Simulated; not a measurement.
# TePd single point

Input file of the program:

```yaml
crystal:
  lattice:
    - [0.0, 3.04103776, 3.04103776]
    - [3.04103776, 0.0, 3.04103776]
    - [3.04103776, 3.04103776, 0.0]
  atoms:
    - { symbol: Pd, position: [0.0, 0.0, 0.0] }
    - { symbol: Te, position: [0.25, 0.25, 0.25] }
  symmetry: { tolerance: 0.0003 }
kpoints:
  mp_grid: { grid: [10, 10, 10], shift: [0, 0, 0] }
  band_path:
    path:
      - [0.0, 0.0, 0.0]
      - [-0.5, -0.5, 0.0]
      - [-0.375, -0.375, 0.25]
      - [-0.375, 0.0, 0.375]
      - [0.0, 0.0, 0.0]
      - [0.0, 0.0, 0.5]
      - [-0.5, -0.25, 0.25]
      - [-0.5, -0.5, 0.0]
    npoints: 8
magnetization:
  spin_polarized: false
scf:
  occupations: { method: fermi_dirac }
  lower_state_search: "off"
  max_iter: 200
hamiltonian:
  pseudopotentials: { kind: paw }
  xc: pbe
basis:
  ecutwfc: 420
  fft_grid_basis: typed
output:
  forces: true
  stress: true
  eigenvalues: true
  bader: true
  populations: true
  elf: true
  write_potential: true
  volumetric_format: npy
  dos:
    e_range: [-12, 8]
    de: 0.05
    projected: { site_lists: { Pd: [Pd], Te: [Te] } }
checkpoint:
  read: saved_state
```

The saved state is an earlier solution for the same cell, perhaps on another mesh. 

Parts of the output:

```
Pseudopotentials: kind: paw
Pseudopotential: Pd, paw, valence charge 18, recommended cutoff 420 eV (normal), Pd.paw
Pseudopotential: Te, paw, valence charge 16, recommended cutoff 420 eV (normal), Te.paw
Functional definition: PBE
  exchange = pbe_x(kappa = kappa, mu = beta*pi^2/3)
  correlation = pbe_c(beta = beta)
Crystal: 2 atoms, lattice volume = 56.246 Å³
Basis set: ecut = 420 eV, 1067 PW (Γ), exchange–correlation on 60×60×60 points (8 copies of the dense FFT grid, shifted against one another)
Bands: 21, of which v1, the nominal top of the filled ones, is band 17 counted from 1 (16 counted from 0)
Symmetry: 24 space group operations
Space group: F-43m (ITA 216), of the structure as read, at distance tolerance 1.1e-3 Å
k-points: 47 of 1000 (time reversal used)
Initial density: read from a saved state, or passed on in memory by an earlier SCF of this step, an earlier step, the calling program or the single point that the run made first
Functional: x = pbe(κ = 0.804, μ = 0.2195), c = pbe(β = 0.0667)
SCF iter   1: F=—  Δρ=9.11e-4  dr2=8.15e-4
SCF iter   2: F=—  Δρ=2.01e-4  dr2=3.40e-5
SCF iter   3: F=—  Δρ=1.44e-4  dr2=9.53e-6
SCF iter   4: F=—  Δρ=2.15e-5  dr2=2.03e-7
SCF iter   5: F=-13953.1426 eV  Δρ=2.81e-6  dr2=4.94e-9
Free energy (F): -13953.1426 eV
Harris-Foulkes:  -13953.1426 eV  (|F-HF|=1.72e-9)
Internal energy: -13953.0870 eV  (E = F + TS)
E sigma→0 (E₀):  -13953.1148 eV
Entropy (-TS):   -0.0555 eV (-27.766 meV/atom)
Fermi energy:    9.6423 eV
--- Per-component energies (eV) ---
  E_band       = -573.1966
  E_kinetic    = 694.0127
  E_local      = -4159.2786  (includes V_loc(G=0)·N_el)
  E_nonlocal   = -92.4680
  E_hartree    = 2005.2462
  E_xc         = -291.9049
  E_vxc        = -314.3395  (∫ρ·V_xc dr)
  E_paw        = -8413.9655  (= ΣΔE_a)
  E_vpaw       = -711.6176  (= ΣTr[D̂ρ^β])
  E_aug_tail   = 0.0000  (compensation charges beyond the density's cutoff)
  E_ewald      = -3694.7288
  E_smearing   = -0.0555  (= −TS)
--- Stress (GPa, compression-positive) ---
       -1.0174       0.0000       0.0000
        0.0000      -1.0174       0.0000
        0.0000       0.0000      -1.0174
  P = ⅓ Tr σ = -1.0174 GPa (-10.174 kbar)
--- Bader charges: 2 sites ---
  site symbol  charge [e]  shift [e]
     0     Pd     -0.1827     0.0025
     1     Te      0.1827     0.0025
```

Absolute energies hang on the potentials; compare differences alone.

Origin: a known structure type with other elements, at an estimated volume, so it need not be a known compound.

Timing: the run behind this (2 atoms in its input) took 24 s of wall time on one thread (processor not recorded). The program was a development build.
